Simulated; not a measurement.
AlGa2P3, ordered on the zincblende lattice with 6 atoms a cell, 6 atoms and 44 valence electrons in a cell of about 122 Å³, was run 7 times in a plane-wave code, each time on 4 threads of Arm Neoverse V2, on a shared host. The times are single readings and vary with the host's load.

| run | k mesh | irreducible k | cutoff (eV) | plane waves | bands | SCF iterations | wall time | peak host memory (GiB) |
| --- | --- | --- | --- | --- | --- | --- | --- | --- |
| relaxation, PBE | 8×8×8 | 59 | 420 | 2495 | 28 | 49 | 33 s | 0.51 |
| relaxation, r2SCAN | 8×8×8 | 59 | 500 | 3097 | 28 | 25 | 41 s | 0.72 |
| bands, PBE | 10×10×10 | 102 | 420 | 2431 | 27 | 7 | 14 s | 0.56 |
| single point, r2SCAN | 10×10×10 | 102 | 500 | 3097 | 27 | 7 | 21 s | 0.8 |
| single point, HSE06 | 6×6×6 | 30 | 420 | 2431 | 27 | 18 | 5.1 min | 5.4 |
| single point, PBE+SOC | 10×10×10 | 102 | 420 | 2431 | 54 | 9 | 60 s | 1.6 |
| single point, PBE0 | 6×6×6 | 30 | 420 | 2431 | 27 | 21 | 5.5 min | 5.4 |

The slowest run (single point, PBE0) took about 24 times as long as the quickest (bands, PBE).

Only the levels marked +SOC include spin-orbit coupling.
